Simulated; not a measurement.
The calculation used an electronic-structure code, DFT PBE, scalar-relativistic, plane waves, PAW. All cells share a 420 eV cutoff and Γ-centred k meshes spaced at most about 0.3 Å⁻¹ (about 0.25 or finer for metals, 2π included). No spin polarisation in the final relaxations.

These are static total energies at zero pressure.

Compare these two cells of La3F, each relaxed at this level.

1.

```cif
data_structure
_symmetry_space_group_name_H-M 'Pm-3m'
_symmetry_Int_Tables_number 221
_cell_length_a 4.8477
_cell_length_b 4.8477
_cell_length_c 4.8477
_cell_angle_alpha 90.000
_cell_angle_beta 90.000
_cell_angle_gamma 90.000
_cell_volume 113.93
loop_
_atom_site_label
_atom_site_type_symbol
_atom_site_symmetry_multiplicity
_atom_site_Wyckoff_symbol
_atom_site_fract_x
_atom_site_fract_y
_atom_site_fract_z
_atom_site_occupancy
La1 La 3 c 0.00000 0.50000 0.50000 1
F1 F 1 a 0.00000 0.00000 0.00000 1
```

2.

```cif
data_structure
_symmetry_space_group_name_H-M 'I4/mmm'
_symmetry_Int_Tables_number 139
_cell_length_a 4.1423
_cell_length_b 4.1423
_cell_length_c 14.0796
_cell_angle_alpha 90.000
_cell_angle_beta 90.000
_cell_angle_gamma 90.000
_cell_volume 241.59
loop_
_atom_site_label
_atom_site_type_symbol
_atom_site_symmetry_multiplicity
_atom_site_Wyckoff_symbol
_atom_site_fract_x
_atom_site_fract_y
_atom_site_fract_z
_atom_site_occupancy
La1 La 4 d 0.00000 0.50000 0.25000 1
La2 La 2 b 0.50000 0.50000 0.00000 1
F1 F 2 a 0.00000 0.00000 0.00000 1
```

**Question.** Which would you expect to be lower, and how large is the difference?

**Answer.** Cell 2 is lower, by 112 meV/atom. Cell 1 has space group Pm-3m (No. 221), 28.5 Å³/atom and no gap on its mesh; cell 2 has space group I4/mmm (No. 139), 30.2 Å³/atom and no gap. Counting La atoms around F (those within 1.25 times the shortest such distance or 1.15 times the sum of covalent radii, 1.27 where that leaves under three; the shortest distance is added where it exceeds 1.18 times the sum of covalent radii), cell 1 has F 12 from 3.4 Å and cell 2 has F 4. The lower one is the more open, so pressure narrows the difference. In cell 1, La has 4 F at 3.43 Å and 8 La at 3.43 Å; around F lie 12 La at 3.43 Å. In cell 2, around La on a site of symmetry -4m2 lie 4 La at 2.93 Å, 4 F at 4.08 Å and 8 La at 4.08–4.14 Å; around La on a site of symmetry 4/mmm lie 4 F at 2.93 Å and 12 La at 4.08–4.14 Å; around F lie 4 La at 2.93 Å. Both come from invented guesses. A third cell relaxed alike, in Pm-3m, lies 219 meV/atom below the lower of the two.

A magnetic state wasn't ruled out in cells without spin, among them Pm-3m, I4/mmm. Cells relaxed within their symmetry can be saddle points.

Run times: 3 of the runs behind this (PBE cell relaxation; inputs of 4 atoms) needed 52 s to 44 min of wall time each, on one thread of AMD EPYC (Zen 3). Launch command: `dft run input.yaml --threads 1 --pin off --max-ram 2560MiB --backend cpu --events-out ev --progress --plain --runs-dir out`. The hosts were shared, so the times are rough. The program was a development build.
